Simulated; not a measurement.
NbAs$_{2}$Rh: reading a single point

```xyz
16
Lattice="3.4636 0.0000 0.0000 0.0439 -5.6594 0.0000 0.0000 0.0000 28.9164" Properties=species:S:1:pos:R:3 pbc="T T T"
Nb    1.0342   -5.6013   16.6113
Nb    2.6205   -2.8543   10.1826
Nb    0.9374   -2.7327   18.4694
Nb    2.7467   -5.5028   12.2446
As    1.0267   -0.8685   10.3158
As    2.7318   -1.8774   16.7218
As    0.9298   -3.6636   11.7898
As    2.9545   -4.7264   18.3250
Rh    1.0377   -0.0878   19.6296
Rh    2.8435   -2.7099   13.2160
Rh    1.0288   -2.8321   15.4614
Rh    2.7367   -5.5495    9.0577
As    1.0120   -1.0675   13.9172
As    2.9203   -1.5559   20.4164
As    0.8400   -3.8917    8.5000
As    2.6684   -4.5062   14.9184
```

Single point with PBE, with U_eff = 1.29 eV on Nb d, U_eff = 2.56 eV on Rh d (all-electron-ortho-atomic projectors), dipole correction along c with an applied field of -0.164 V/Å, collinear spin. Cutoff 420 eV, PAW datasets, 5×3×1 (shifted by 0, 0.5, 0 steps) k mesh, fermi-dirac filling (width 0.1 eV).

The state carries no moments; the state need not be the lowest.

Where is the largest force?

The largest is on As8: 2.95 eV/Å, components (-2.80, 0.89, 0.13). It makes 140° with the line to a nearest neighbour, Rh9 at 2.30 Å, pointing away from it.

How is the charge shared?

Bader charges in e: Nb +1.15 to +1.20, As -0.56 to -0.22, Rh -0.44 to -0.36. In the mean Nb gives up most and Rh takes most.

Describe some of the short contacts.

Rh–As at 2.30 Å: least valence density 0.70 e/Å³ and ELF 0.48 there. Nb–As at 2.47 Å: least valence density 0.55 e/Å³ and ELF 0.45 there. Nb–Rh at 2.89 Å: least valence density 0.28 e/Å³ and ELF 0.27 there. Both are smooth PAW fields, read partly inside the augmentation spheres.

What happens at the Fermi level?

It is a metal, with about 7.8 states/eV a cell as the mean within 0.25 eV of the Fermi level, mostly Nb d (39 %), As p (32 %) and Rh d (23 %).

Origin: a slab in vacuum, so it need not be a known compound. Caveats: the exchange-correlation potential is rough where the density is thin; the k mesh is coarse if the cell is a metal; atoms or cell far from equilibrium; stress is the mean over slab and vacuum.

Run time: the run behind this (16 atoms in its input) needed 3.9 min on 4 threads (processor not recorded). The program was a development build.
